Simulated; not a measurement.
Theory: DFT PBE, scalar-relativistic, plane waves, PAW. All cells share a 420 eV cutoff and Γ-centred k meshes spaced about 0.3 Å⁻¹ or finer (0.25 for metals, 2π included). No spin polarisation in the final relaxations.

These are static total energies at zero pressure. All come from trial cells, and lower structures may exist.

Problem. Order these relaxed structures of Al2W3 by energy, lowest first, with the energy over the lowest of them.
A.

Space group I4/mmm (No. 139). a = 3.217 Å, b = 3.217 Å, c = 15.128 Å, α = 90.00°, β = 90.00°, γ = 90.00°
```json
{"atom": "Al", "site": "4e", "symmetry": "4mm", "x": "0.0000", "y": "0.0000", "z": "0.2004"}
{"atom": "W", "site": "2a", "symmetry": "4/mmm", "x": "0.0000", "y": "0.0000", "z": "0.0000"}
{"atom": "W", "site": "4e", "symmetry": "4mm", "x": "0.0000", "y": "0.0000", "z": "0.3990"}
```

B.

Space group R-3m:H (No. 166). a = 4.462 Å, b = 4.462 Å, c = 13.684 Å, α = 90.00°, β = 90.00°, γ = 120.00°
```json
{"atom": "Al", "site": "6c", "symmetry": "3m", "x": "0.6667", "y": "0.3333", "z": "0.9362"}
{"atom": "W", "site": "6c", "symmetry": "3m", "x": "0.3333", "y": "0.6667", "z": "0.8577"}
{"atom": "W", "site": "3a", "symmetry": "-3m", "x": "0.0000", "y": "0.0000", "z": "0.0000"}
```

C.

Space group I4/mmm (No. 139). a = 3.308 Å, b = 3.308 Å, c = 14.224 Å, α = 90.00°, β = 90.00°, γ = 90.00°
```
atom  site  symmetry       x       y       z
  Al    4e       4mm  0.0000  0.0000  0.4033
   W    4e       4mm  0.0000  0.0000  0.2034
   W    2a     4/mmm  0.0000  0.0000  0.0000
```

Solution. A (0 meV/atom), B (36 meV/atom), C (106 meV/atom). Forms: A Al and W ordered on bcc sites, I4/mmm; B Al and W ordered on bcc sites, R-3m; C I4/mmm. Counting all near atoms (those within 1.25 times the shortest distance at each site; a plus sign parts nearer from farther groups; a slash parts the counts of unlike sites): A has Al 8+6, W 14/8+6; B has Al 8+6, W 8+6; C has Al 10+4, W 10+4.

These runs have no spin–orbit coupling, which can matter for W. Cells relaxed within their symmetry can be saddle points. Some structure types and database cells were kept out of the candidates from the start, so a known form may be missing.

Time and hardware: 6 of the runs behind this (PBE cell relaxation; inputs of 5 atoms) took 13 s to 2.3 min of wall time each (median 68 s), on one thread of Intel Xeon Platinum 8259CL (Skylake/Cascade Lake). Launch command: `dft run input.yaml --threads 1 --pin off --max-ram 2560MiB --backend cpu --events-out ev --progress --plain --runs-dir out`. The hosts were shared, and the program was a development build.
